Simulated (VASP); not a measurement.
# Settings for C₂H₄O₂: self-consistent run

C₂H₄O₂, molecule in box, 8 atoms in the cell. RevPBE; PAW potentials O, C, H (PBE set). VASP 6.6.1.

Wanted: levels at the zone centre within 0.01 eV.

What the run is for: levels.

Levels at the zone centre: counted from the valence top at that point.

POSCAR:
```
H2CO
1.0
   12.0000000000      0.0000000000      0.0000000000
    0.0000000000     12.0000000000      0.0000000000
    0.0000000000      0.0000000000     12.0000000000
O C H
2 2 4
Direct
    0.4478041700      0.4850958300      0.3916875000
    0.4385958300      0.4357375000      0.6079708300
    0.5197541700      0.5248375000      0.4490458300
    0.5246458300      0.5039375000      0.5719041700
    0.5857208300      0.5787458300      0.4135291700
    0.6068208300      0.4674125000      0.5905208300
    0.5230208300      0.5855375000      0.6139791700
    0.3953458300      0.4179625000      0.5421458300
```

The series start from Plane-wave cutoff (eV): 520; Aspherical gradient terms in the spheres (LASPH): yes; Projection operators (LREAL): False; Placing of the Fermi level (EFERMI): EFERMI=MIDGAP; Electronic threshold (eV): 1e-6. Each series keeps the choices made before it, and each single choice may use up half of a tolerance.

## Plane-wave cutoff (eV)

| Plane-wave cutoff (eV) | Levels at the zone centre, largest deviation (eV) | SCF iterations | Time (s) |
|---|---|---|---|
| 400 | 0.007 | 29 | 144 |
| 460 | 0.001 | 28 | 144 |
| 520 | 0.001 | 28 | 249 |
| 600 | 0.000 | 28 | 253 |
| 720 (reference) | 0.000 | 28 | 351 |

## Aspherical gradient terms in the spheres (LASPH)

| Aspherical gradient terms in the spheres (LASPH) | Levels at the zone centre, largest deviation (eV) | SCF iterations | Time (s) |
|---|---|---|---|
| yes | 0.000 | 28 | 144 |
| no | 0.036 | 28 | 175 |

## Projection operators (LREAL)

| Projection operators (LREAL) | Levels at the zone centre, largest deviation (eV) | SCF iterations | Time (s) |
|---|---|---|---|
| False | 0.000 | 28 | 144 |
| Auto, ROPT -0.0001 | 0.000 | 28 | 209 |
| Auto, ROPT -0.00025 | 0.000 | 28 | 180 |
| Auto, ROPT -0.0005 | 0.000 | 28 | 172 |
| Auto, ROPT -0.001 | 0.000 | 28 | 155 |
| Auto, ROPT -0.002 | 0.000 | 28 | 144 |

## Placing of the Fermi level (EFERMI)

| Placing of the Fermi level (EFERMI) | Levels at the zone centre, largest deviation (eV) | SCF iterations | Time (s) |
|---|---|---|---|
| EFERMI=MIDGAP | 0.000 | 28 | 144 |
| EFERMI=LEGACY | 0.000 | 28 | 133 |

## Electronic threshold (eV)

| Electronic threshold (eV) | Levels at the zone centre, largest deviation (eV) | SCF iterations | Time (s) |
|---|---|---|---|
| 0.001 | 0.027 | 14 | 65 |
| 0.0001 | 0.000 | 23 | 108 |
| 1e-5 | 0.000 | 25 | 119 |
| 1e-6 | 0.000 | 28 | 144 |
| 1e-7 | 0.000 | 31 | 228 |
| 1e-8 (reference) | 0.000 | 34 | 299 |

## Question

The rows run from the loosest to the tightest (no order: aspherical gradient terms in the spheres, projection operators, placing of the Fermi level). For each series: choose the loosest value from which every tighter one stays within half of the tolerance; where there is no order, keep the first row unless others stay within half of the tolerance and take at least 30 % less time, and then take the fastest.

## Answer

- Plane-wave cutoff (eV): 460
- Aspherical gradient terms in the spheres (LASPH): yes
- Projection operators (LREAL): False
- Placing of the Fermi level (EFERMI): EFERMI=MIDGAP
- Electronic threshold (eV): 0.0001

## All choices together

| Input | Levels at the zone centre, largest deviation (eV) | Time (s) |
|---|---|---|
| the program's defaults (naive) | 0.118 | 46 |
| chosen settings | 0.001 | 108 |
| reference settings throughout | 0.000 | 565 |

The tolerance is met.

Values of the reference run: Levels at the zone centre: -0.1393, 0, 4.263 eV from the valence top at Gamma.

## The input

INCAR:
```
SYSTEM = H2CO
ALGO = Normal
EDIFF = 1E-4
EFERMI = MIDGAP
ENCUT = 460
GGA = RE
GGA_COMPAT = .FALSE.
ISIF = 0
ISMEAR = 0
LASPH = .TRUE.
LCHARG = .FALSE.
LREAL = .FALSE.
LWAVE = .FALSE.
NELM = 120
NELMDL = -8
PREC = Accurate
SIGMA = 0.03
```

KPOINTS:
```
k-points
0
Gamma
  1 1 1
```

Commands:
```
cat potpaw_PBE.64/O/POTCAR potpaw_PBE.64/C/POTCAR potpaw_PBE.64/H/POTCAR > POTCAR
mpirun -np 1 vasp_gam > vasp.out
```

The chosen input took VASP 6.6.1 108 s on 1 core (Intel Xeon Platinum 8259CL @ 2.50GHz (Skylake/Cascade Lake)), a shared host.

## An input that fails: cutoff far too low

It runs to its end, but against the unchanged starting input it is off by 0.335 eV in the levels at the zone centre.

Changes against the starting input:
```
- NELM = 120
- ENCUT = 520
+ NELM = 53
+ ENCUT = 180
```
